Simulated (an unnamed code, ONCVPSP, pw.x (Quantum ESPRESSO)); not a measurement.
## B (Z = 5): does the ONCV potential hold in the solid?

ONCVPSP 4.0.1.1 (patched build) input, shortened (lines: element, Z, core and valence counts, functional; n l f; lmax; l rc ep ncon nbas qcut; lloc lpopt rc5 dvloc0; l nproj debl; icmod fcfact rcfact), PBEsol, scalar-relativistic:

```
  B 5.00    1    1  -116133      upf
    1    0    2.00
    2    0    2.00
    2
    0    1.30    0.00    4    7    3.90
    1    1.35    0.35    5   10    5.00
    2    1.00    0.46    4    7   11.50
    4    5    0.80    6.00
    0    2    1.90
    1    2    3.00
    2    2    0.50
    0    0.00    0.00
```

In the p channel the program set the typed energies aside and used 0.050, 3.050 Ha.

Atomic tests: cutoffs needed: 27 Ha and 64 Ha (the cutoffs (Ha) at which the residual kinetic energy of the hardest occupied pseudo-wave falls to 1 and 0.1 mHa per electron); ghost test: no bound ghost flagged; no localised positive-energy state flagged; configuration tests: 1 of 4 tests not solved or not reliable.

Crystal test: diamond B in pw.x 7.5, no spin, 11³ k-points, Fermi–Dirac smearing 0.01 Ry, cutoffs 150/600 Ry. The reference is all-electron LAPW (unnamed code) with the same functional, mesh and smearing; V0 and B0 come from Birch–Murnaghan fits to the pressures at five volumes. Errors are pseudo minus all-electron; Δ is the rms difference of the E(V) curves that follow from these fits, minima aligned, over ±6 % about the mean V0. Mesh and smearing are coarse, so the numbers serve the comparison and aren't converged zero-temperature values; the lattice is a test structure that the element need not adopt.

| V (Å³/atom) | P all-electron (GPa) | P pseudo (GPa) |
| --- | --- | --- |
| 7.786 | 10.30 | 6.87 |
| 7.991 | 4.90 | 1.71 |
| 8.196 | 0.07 | -2.90 |
| 8.401 | -4.24 | -7.01 |
| 8.606 | -8.09 | -10.67 |

All-electron: a0 = 4.033 Å (V0 = 8.20 Å³/atom), B0 = 182.1 GPa.

Pseudopotential: mean pressure error (GPa): -2.99; a0 (Å): 4.011; a0 error (%): -0.55; B0 error (%): +1.1; Δ (meV/atom): 5.4. This is a poor potential for the solid. Atomic configuration tests: 1 of 4 tests not solved or not reliable.

Question: At the middle volume, how do free energy and pressure move when the wave cutoff is lowered (ecutrho kept at four times it)?

Answer:

```csv
cutoff (Ry),shift of F (meV/atom),shift of P (GPa)
68,+70.1,-0.88
90,+51.8,+0.19
120,+20.9,-1.55
```

The run at the middle volume (56 k-points, 6 iterations) took about 49 s on one core of a shared host (Neoverse-N1, 64 threads, 124 GiB, load 46).
